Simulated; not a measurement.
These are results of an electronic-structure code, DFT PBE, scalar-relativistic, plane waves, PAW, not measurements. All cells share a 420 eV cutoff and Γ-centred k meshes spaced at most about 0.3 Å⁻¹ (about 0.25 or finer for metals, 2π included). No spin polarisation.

Each guess is relaxed in cell and atoms at zero pressure, on a coarse mesh first where it starts far from rest and then on a converged one. The steps can't lower the symmetry of the start, but it can rise. Energies are static (0 K, no zero-point motion).

Two unrelaxed guesses for Mg3ZrN2:

A.

Space group I4/mmm (No. 139). a = 5.300 Å, b = 5.300 Å, c = 7.349 Å, α = 90.00°, β = 90.00°, γ = 90.00°
```json
{"atom": "Mg", "site": "4d", "symmetry": "-4m2", "x": "0.0000", "y": "0.5000", "z": "0.2500"}
{"atom": "Mg", "site": "2b", "symmetry": "4/mmm", "x": "0.0000", "y": "0.0000", "z": "0.5000"}
{"atom": "Zr", "site": "2a", "symmetry": "4/mmm", "x": "0.0000", "y": "0.0000", "z": "0.0000"}
{"atom": "N", "site": "4c", "symmetry": "mmm.", "x": "0.0000", "y": "0.5000", "z": "0.0000"}
```

B.

Space group P6/mmm (No. 191). a = 5.698 Å, b = 5.698 Å, c = 2.990 Å, α = 90.00°, β = 90.00°, γ = 120.00°
| atom | site | symmetry | x | y | z |
| --- | --- | --- | --- | --- | --- |
| Mg | 3f | mmm | 0.0000 | 0.5000 | 0.0000 |
| Zr | 1b | 6/mmm | 0.0000 | 0.0000 | 0.5000 |
| N | 2d | -6m2 | 0.6667 | 0.3333 | 0.5000 |

Task: Do they relax into the same structure? If not, which is lower?

Result: No. A ends lower, by 0.51 eV/atom. A: I4/mmm at 17.2 Å³/atom → I4/mmm at 14.8 Å³/atom; B: P6/mmm at 14.0 Å³/atom → P6/mmm at 13.4 Å³/atom. Counting N atoms around Mg and Zr (those within 1.25 times the shortest such distance or 1.15 times the sum of covalent radii, 1.27 where that leaves under three; the shortest distance is added where it exceeds 1.18 times the sum of covalent radii; a slash parts the counts of unlike sites), the end of A has Mg 2/4, Zr 4 and the end of B has Mg 4, Zr 6 from 3.2 Å. End of A. Conventional cell: a = 4.435 Å, c = 9.052 Å. Mg on a site of symmetry -4m2 has 2 N at 2.26 Å, 8 Mg at 3.14–3.17 Å and 4 Zr at 3.17 Å; Zr has 4 N at 2.22 Å and 12 Mg at 3.14–3.17 Å; N has 2 Zr at 2.22 Å and 4 Mg at 2.22–2.26 Å; 1 more site not described. End of B. Conventional cell: a = 5.464 Å, c = 3.110 Å. Around Mg lie 4 N at 2.21 Å, 4 Mg at 2.73 Å, 2 Mg at 3.11 Å and 4 Zr at 3.14 Å; Zr has 2 Zr at 3.11 Å, 12 Mg at 3.14 Å and 6 N at 3.15 Å; N has 6 Mg at 2.21 Å, 5 N at 3.11–3.15 Å and 3 Zr at 3.15 Å.

Ends held by symmetry can be saddle points. Neither end is the lowest form computed: that has space group P-3m1 (No. 164) and lies 168 meV/atom below the better end. Some types were kept out of the candidates beforehand, so the set may lack a known form.
